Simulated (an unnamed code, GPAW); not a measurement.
# SnI2 with PBE in single-zeta orbitals from a Python script

These are simulated results from GPAW 26.7.0, not measurements. The cell was built from a prototype and was relaxed with r2SCAN in plane waves (unnamed code). Not every such cell is a known phase. All runs are without spin polarisation.

The symmetry is Fm-3m (No. 225, cubic); conventional cell a = 7.829 Å, 39.99 Å³ an atom. Sn is surrounded by 8 I at 3.39 Å; I is surrounded by 4 Sn at 3.39 Å.

The basis is minimal: single zeta, one radial function for each shell that the log's basis lists. It describes the filled bands fairly and the empty ones poorly.

run.py reads:

```python
import json
from ase import Atoms
from gpaw import GPAW, PW, FermiDirac

atoms = Atoms(['Sn', 'I', 'I'],
              cell=[[0.0, 3.914402, 3.914402], [3.914402, 0.0, 3.914402], [3.914402, 3.914402, 0.0]],
              scaled_positions=[[0.0, -0.0, -0.0], [0.25, 0.25, 0.25], [0.75, 0.75, 0.75]],
              pbc=True)
calc = GPAW(mode='lcao', basis='sz(dzp)', h=0.2, xc='PBE', kpts={'size': (4, 4, 4), 'gamma': True},
            occupations=FermiDirac(0.02), maxiter=100, legacy_gpaw=True, txt='gpaw.txt')
atoms.calc = calc
res = {'energy': atoms.get_potential_energy(force_consistent=True)}
res['electrons'] = calc.get_number_of_electrons()
res['k'] = calc.get_ibz_k_points().tolist()
res['levels'] = [calc.get_eigenvalues(kpt=i).tolist() for i in range(len(res['k']))]
points = [[0.0, 0.0, 0.0], [0.5, 0.0, 0.5], [0.625, 0.25, 0.625], [0.375, 0.375, 0.75], [0.5, 0.5, 0.5], [0.5, 0.25, 0.75], [0.0, 0.5, 0.5], [0.0, 0.234375, 0.234375]]
bands = calc.fixed_density(kpts=points, symmetry='off', txt='bands.txt')
res['points'] = [bands.get_eigenvalues(kpt=i).tolist() for i in range(len(points))]
json.dump(res, open('results.json', 'w'))
print('free energy (eV):', round(res['energy'], 5))
```

Command: `python run.py`.

The log gpaw.txt, trimmed of paths, versions and times, then the last line on the terminal. An iter line gives the energy in eV and the logarithms of the changes of orbitals (plane waves alone) and density (c: converged):

```
___ ___ ___ _ _ _
 |   |   |_  | | | |

 | | | | | . | | | |

 |__ |  _|___|_____|  26.7.0
 |___|_|

Input parameters:
  basis: sz(dzp)
  h: 0.2
  kpts: {gamma: True,
         size: (4, 4, 4)}
  maxiter: 100
  mode: lcao
  occupations: {fixmagmom: False,
                name: fermi-dirac,
                width: 0.02}
  xc: PBE

System changes: positions, numbers, cell, pbc, initial_charges, initial_magmoms

Initialize ...

species:
  Sn:
    name:    Tin
    Z:       50.0
    valence: 14
    core:    36
    charge:  0.0  # [|e|]
    compensation charges:
      type: gauss
      rc: 0.38  # [Å]
      lmax: 2
    cutoffs:
      filter: 2.23  # [Å]
      core: 2.35  # [Å]
    projectors
    | kind |    occ | energy [eV] | rcut [Å] |

    |------|--------|-------------|----------|

    |   5s |  2.000 |     -10.538 |    1.201 |

    |   5p |  2.000 |      -3.696 |    1.270 |

    |   4d | 10.000 |     -25.845 |    1.185 |

    |    s |        |      16.674 |    1.201 |

    |    p |        |      23.515 |    1.270 |

    |    d |        |       1.367 |    1.185 |

    LCAO basis set for Sn:
      Name: sz(dzp)
      Number of radial functions: 3
      Number of spherical harmonics: 9
        l=0, rc=7.1250 Bohr: 5s-sz confined orbital
        l=1, rc=9.5469 Bohr: 5p-sz confined orbital
        l=2, rc=4.0625 Bohr: 4d-sz confined orbital
      Number of RI-basis functions 0

  I:
    name:    Iodine
    Z:       53.0
    valence: 7
    core:    46
    charge:  0.0  # [|e|]
    compensation charges:
      type: gauss
      rc: 0.37  # [Å]
      lmax: 2
    cutoffs:
      filter: 2.06  # [Å]
      core: 2.90  # [Å]
    projectors
    | kind |    occ | energy [eV] | rcut [Å] |

    |------|--------|-------------|----------|

    |   5s |  2.000 |     -17.382 |    1.164 |

    |   5p |  5.000 |      -7.088 |    1.164 |

    |    s |        |       9.829 |    1.164 |

    |    p |        |      20.123 |    1.164 |

    |    d |        |       0.000 |    1.164 |

    LCAO basis set for I:
      Name: sz(dzp)
      Number of radial functions: 2
      Number of spherical harmonics: 4
        l=0, rc=5.8750 Bohr: 5s-sz confined orbital
        l=1, rc=7.5156 Bohr: 5p-sz confined orbital
      Number of RI-basis functions 0

Reference energy: -555092.284640  # eV

Spin-paired calculation

Convergence criteria:
 Maximum [total energy] change in last 3 cyles: 0.0005 eV / valence electron
 Maximum integral of absolute [dens]ity change: 0.0001 electrons / valence electron
 Maximum integral of absolute [eigenst]ate change: 4e-08 eV^2 / valence electron
 Maximum number of scf [iter]ations: 100
 (Square brackets indicate name in SCF output, whereas a 'c' in
 the SCF output indicates the quantity has converged.)

Symmetries present (total): 48

  ( 1  0  0)  ( 1  0  0)  ( 1  0  0)  ( 1  0  0)  ( 1  0 -1)  ( 1  0 -1)
  ( 1  0 -1)  ( 1 -1  0)  ( 0  1  0)  ( 0  0  1)  ( 1  0  0)  ( 1 -1  0)
  ( 1 -1  0)  ( 1  0 -1)  ( 0  0  1)  ( 0  1  0)  ( 1 -1  0)  ( 1  0  0)

  ( 1  0 -1)  ( 1  0 -1)  ( 1 -1  0)  ( 1 -1  0)  ( 1 -1  0)  ( 1 -1  0)
  ( 0  1 -1)  ( 0  0 -1)  ( 1  0  0)  ( 1  0 -1)  ( 0 -1  1)  ( 0 -1  0)
  ( 0  0 -1)  ( 0  1 -1)  ( 1  0 -1)  ( 1  0  0)  ( 0 -1  0)  ( 0 -1  1)

  ( 0  1  0)  ( 0  1  0)  ( 0  1  0)  ( 0  1  0)  ( 0  1 -1)  ( 0  1 -1)
  ( 1  0  0)  ( 0  1 -1)  ( 0  0  1)  (-1  1  0)  ( 1  0 -1)  ( 0  1  0)
  ( 0  0  1)  (-1  1  0)  ( 1  0  0)  ( 0  1 -1)  ( 0  0 -1)  (-1  1  0)

  ( 0  1 -1)  ( 0  1 -1)  ( 0  0  1)  ( 0  0  1)  ( 0  0  1)  ( 0  0  1)
  ( 0  0 -1)  (-1  1  0)  ( 1  0  0)  ( 0  1  0)  ( 0 -1  1)  (-1  0  1)
  ( 1  0 -1)  ( 0  1  0)  ( 0  1  0)  ( 1  0  0)  (-1  0  1)  ( 0 -1  1)

  ( 0  0 -1)  ( 0  0 -1)  ( 0  0 -1)  ( 0  0 -1)  ( 0 -1  1)  ( 0 -1  1)
  ( 1  0 -1)  ( 0  1 -1)  ( 0 -1  0)  (-1  0  0)  ( 1 -1  0)  ( 0  0  1)
  ( 0  1 -1)  ( 1  0 -1)  (-1  0  0)  ( 0 -1  0)  ( 0 -1  0)  (-1  0  1)

  ( 0 -1  1)  ( 0 -1  1)  ( 0 -1  0)  ( 0 -1  0)  ( 0 -1  0)  ( 0 -1  0)
  ( 0 -1  0)  (-1  0  1)  ( 1 -1  0)  ( 0  0 -1)  ( 0 -1  1)  (-1  0  0)
  ( 1 -1  0)  ( 0  0  1)  ( 0 -1  1)  (-1  0  0)  ( 1 -1  0)  ( 0  0 -1)

  (-1  1  0)  (-1  1  0)  (-1  1  0)  (-1  1  0)  (-1  0  1)  (-1  0  1)
  ( 0  1  0)  ( 0  1 -1)  (-1  0  1)  (-1  0  0)  ( 0  0  1)  ( 0 -1  1)
  ( 0  1 -1)  ( 0  1  0)  (-1  0  0)  (-1  0  1)  ( 0 -1  1)  ( 0  0  1)

  (-1  0  1)  (-1  0  1)  (-1  0  0)  (-1  0  0)  (-1  0  0)  (-1  0  0)
  (-1  1  0)  (-1  0  0)  ( 0  0 -1)  ( 0 -1  0)  (-1  1  0)  (-1  0  1)
  (-1  0  0)  (-1  1  0)  ( 0 -1  0)  ( 0  0 -1)  (-1  0  1)  (-1  1  0)

64 k-points: 4 x 4 x 4 Monkhorst-Pack grid + [1/8,1/8,1/8]
8 k-points in the irreducible part of the Brillouin zone
       k-points in crystal coordinates                weights
   0:     0.00000000    0.00000000    0.00000000          1/64
   1:     0.25000000    0.25000000    0.00000000          6/64
   2:     0.25000000    0.25000000    0.25000000          8/64
   3:     0.50000000    0.25000000   -0.25000000          6/64
   4:     0.50000000    0.25000000    0.25000000         12/64
   5:     0.50000000    0.50000000    0.00000000          3/64
   6:     0.50000000    0.50000000    0.25000000         24/64
   7:     0.50000000    0.50000000    0.50000000          4/64

Wave functions: LCAO
  Diagonalizer: Serial LAPACK
  Atomic Correction: dense with blas
  Data-type: complex

Occupation numbers: Fermi-Dirac:
  width: 0.0200  # eV

Eigensolver
   LCAO using direct dense diagonalizer

Densities:
  Coarse grid: 24*24*24 grid
  Fine grid: 48*48*48 grid
  Total Charge: 0.000000

Density mixing:
  Method: separate
  Backend: msr1
  Linear mixing parameter: 0.05
  old densities: 10
  Width of damping distribution: 1.1
  Damping of long wavelength oscillations: 20

Hamiltonian:
  XC and Coulomb potentials evaluated on a 48*48*48 grid
  Using the PBE Exchange-Correlation functional
  Interpolation: tri-quintic (5. degree polynomial)
  Poisson solver: FastPoissonSolver using
    Stencil: 12*3+1=37 point O(h^6) finite-difference Laplacian
    FFT axes: [np.int64(0), np.int64(1), np.int64(2)]
    FST axes: []

XC parameters: PBE with 2 nearest neighbor stencil

Total number of cores used: 1

Number of atoms: 3
Number of atomic orbitals: 17
Number of bands in calculation: 17
Number of valence electrons: 28
Bands to converge: occupied
Positions:
   0 Sn     0.000000    0.000000    0.000000    ( 0.0000,  0.0000,  0.0000)
   1 I      1.957201    1.957201    1.957201    ( 0.0000,  0.0000,  0.0000)
   2 I      5.871603    5.871603    5.871603    ( 0.0000,  0.0000,  0.0000)

Unit cell:
           periodic     x           y           z      points  spacing
  1. axis:    yes    0.000000    3.914402    3.914402    24     0.1883
  2. axis:    yes    3.914402    0.000000    3.914402    24     0.1883
  3. axis:    yes    3.914402    3.914402    0.000000    24     0.1883

  Lengths:   5.535800   5.535800   5.535800
  Angles:   60.000000  60.000000  60.000000

Effective grid spacing dv^(1/3) = 0.2055

iter:   1    -6.370830        c
iter:   2    -6.326721        c -1.35
iter:   3    -6.129876        c -1.39
iter:   4    -6.126022        c -2.35
iter:   5    -6.124562c       c -2.55
iter:   6    -6.124554c       c -3.62
iter:   7    -6.124554c       c -4.72c

Converged after 7 iterations.

Energy contributions relative to reference atoms: (reference = -555092.284640)

Kinetic:       +100.362981
Potential:      -92.531040
External:        +0.000000
XC:             -14.048825
Entropy (-ST):   -0.000000
Local:           +0.092329
SIC:             +0.000000
--------------------------
Free energy:     -6.124554
Extrapolated:    -6.124554

Showing only first 2 kpts
 Kpt  Band  Eigenvalues  Occupancy
  0    12      2.03880    2.00000
  0    13      2.03943    2.00000
  0    14      5.34467    0.00000
  0    15      5.34467    0.00000

  1    12      2.67993    2.00000
  1    13      2.68049    2.00000
  1    14      4.99267    0.00000
  1    15      6.34578    0.00000

Fermi level: 4.15548

Gap: 1.551 eV
Transition (v -> c):
  (s=0, k=5, n=13, [0.50, 0.50, 0.00]) -> (s=0, k=5, n=14, [0.50, 0.50, 0.00])
No difference between direct/indirect transitions

free energy (eV): -6.12455
```

The gap in the log is over the mesh alone; results.json adds the listed points. PBE in single-zeta orbitals gives a gap of 1.55 eV. On the same cell, plane-wave PBE (unnamed code, 6×6×6 k points and the special points) gives a gap of 1.44 eV and r2SCAN a gap of 1.75 eV; on shared hosts these took about 4.2 and 11 core-seconds on the 3-atom cell. Spin-orbit coupling, left out in all these runs, can cut or reorder the gap by tenths of an eV, up to about 1 eV with Pb or Bi.

Spin-orbit coupling is left out, which matters wherever the heavy atoms make up the band edges.
